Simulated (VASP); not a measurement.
# Zn: relaxation of the cell

Zn, Im-3m (no. 229), 1 atom in the cell. PBE; PAW potentials Zn_sv_GW (PBE set).

What the run is for: choice of potentials; Relaxation passes: 2.

## Input

INCAR.step1:
```
GGA = PE
ISMEAR = 1
SIGMA = 0.1
LWAVE = F
LCHARG = F
NSW = 60
PREC = Accurate
LASPH = T
LREAL = F
ALGO = Normal
EDIFF = 1E-7
NELM = 120
GGA_COMPAT = F
IBRION = 2
ISIF = 3
EDIFFG = -0.005
NELMIN = 4
ENCUT = 600
```

INCAR.step3, as INCAR.step1 but for:
```
- NSW = 60
- IBRION = 2
- ISIF = 3
- EDIFFG = -0.005
- NELMIN = 4
+ ISIF = 2
```

KPOINTS:
```
k-points
0
Gamma
  15 15 15
```

POSCAR.step1:
```
Zn
1.0
   -1.5690370000      1.5690370000      1.5690370000
    1.5690370000     -1.5690370000      1.5690370000
    1.5690370000      1.5690370000     -1.5690370000
Zn
1
Direct
    0.0000000000      0.0000000000      0.0000000000
```

Commands (each step's output is kept before the next begins):
```
cat potpaw_PBE.64/Zn_sv_GW/POTCAR > POTCAR
cp INCAR.step1 INCAR
cp POSCAR.step1 POSCAR
mpirun -np 1 vasp_std > vasp.out
cp CONTCAR POSCAR
mpirun -np 1 vasp_std > vasp.out
cp CONTCAR POSCAR
cp INCAR.step3 INCAR
mpirun -np 1 vasp_std > vasp.out
```

## Result

- Volume (A^3): 14.831
- Pressure left (GPa): 0.01
- Ionic steps: 7
- SCF steps in all: 79

Ionic steps, the passes one after another, each with its plane waves set up anew:

| Step | Energy (eV) | Volume (A^3/atom) | Pressure (GPa) | SCF steps |
|---|---|---|---|---|
| 1 | -1.05106 | 15.4511 | -2.91 | 13 |
| 2 | -1.05623 | 14.8323 | 0.38 | 9 |
| 3 | -1.05630 | 14.8951 | 0.15 | 8 |
| 4 | -1.05629 | 14.9214 | -0.17 | 8 |
| 5 | -1.05630 | 14.9075 | 0.05 | 7 |
| 6 | -1.04759 | 14.9075 | -0.38 | 13 |
| 7 | -1.04767 | 14.8314 | -0.05 | 8 |

The volume after each pass is 14.9075, 14.8314 A^3/atom.

VASP 6.6.1 took 197 s on 1 core (AMD EPYC 9R45 (Zen 5)), a shared host.
